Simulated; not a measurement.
These are results of DFT PBE, scalar-relativistic, plane waves, PAW, not measurements. The screen uses 420 eV, coarse Γ-centred meshes (up to 0.6 Å⁻¹ on the start cell), Gaussian smearing of 0.2 eV, tolerances of 0.08 eV/Å and 0.8 GPa and 16 steps at most, with the symmetry of each start kept. No spin polarisation. Energies are free energies per atom, good to about 0.1 eV/atom between metallic cells, end volumes are rough, and groups of ends are read at 0.1 Å.

Two trial cells of Be₂Zn₃Te₃, not yet relaxed:

A.

```yaml
crystal:
  lattice:
    - [3.03776, 1.75385, 5.37568]
    - [-3.03776, 1.75385, 5.37568]
    - [0.00000, -3.50770, 5.37568]
  atoms:
    - { symbol: Be, position: [0.34173, 0.34173, 0.34173] }
    - { symbol: Be, position: [0.65827, 0.65827, 0.65827] }
    - { symbol: Zn, position: [0.50000, 0.50000, 0.00000] }
    - { symbol: Zn, position: [0.00000, 0.50000, 0.50000] }
    - { symbol: Zn, position: [0.50000, 0.00000, 0.50000] }
    - { symbol: Te, position: [0.00000, 0.00000, 0.50000] }
    - { symbol: Te, position: [0.50000, 0.00000, 0.00000] }
    - { symbol: Te, position: [0.00000, 0.50000, 0.00000] }
```

B.

```yaml
crystal:
  lattice:
    - [3.81373, 2.20186, 3.11777]
    - [-3.81373, 2.20186, 3.11777]
    - [0.00000, -4.40371, 3.11777]
  atoms:
    - { symbol: Be, position: [0.74683, 0.74683, 0.74683] }
    - { symbol: Be, position: [0.25317, 0.25317, 0.25317] }
    - { symbol: Zn, position: [0.25123, 0.00000, 0.74877] }
    - { symbol: Zn, position: [0.74877, 0.25123, 0.00000] }
    - { symbol: Zn, position: [0.00000, 0.74877, 0.25123] }
    - { symbol: Te, position: [0.24967, 0.50000, 0.75033] }
    - { symbol: Te, position: [0.75033, 0.24967, 0.50000] }
    - { symbol: Te, position: [0.50000, 0.75033, 0.24967] }
```

**Question.** Compare their energies before and after the relaxation.

**Answer.** As given, B is lower by 0.95 eV/atom. Relaxed, B is lower by 0.24 eV/atom, so the order holds. A goes from R-3m at 21.5 Å³/atom to R-3m at 27.7 Å³/atom and gains 1.20 eV/atom. B goes from R32 at 19.6 Å³/atom to R32 at 21.1 Å³/atom and gains 0.49 eV/atom. The closest pair in A goes from Be–Zn at 1.76 Å to Be–Zn at 2.34 Å. The closest pair in B goes from Zn–Te at 2.70 Å to Be–Te at 2.44 Å. At the end: counting Te atoms around Be and Zn (those within 1.25 times the shortest such distance or 1.15 times the sum of covalent radii; the shortest distance is added where it is long for a bond), A has Be 3, Zn 4 from 3.3 Å and B has Be 3, Zn 6. The lowest end among all the guesses of this search lies 0.30 eV/atom under the better of the two.

These runs have no spin–orbit coupling, which can matter for Te.

Timing: of two of the runs behind this (PBE cell relaxation; inputs of 8 atoms), the shorter needed 35 s of wall time and the longer 63 s, on one thread of Intel Xeon Gold 6455B (Sapphire Rapids). Launch command: `dft run input.yaml --threads 1 --pin off --max-ram 2560MiB --backend cpu --events-out ev --progress --plain --runs-dir out`. The hosts were shared, and the program was a development build.
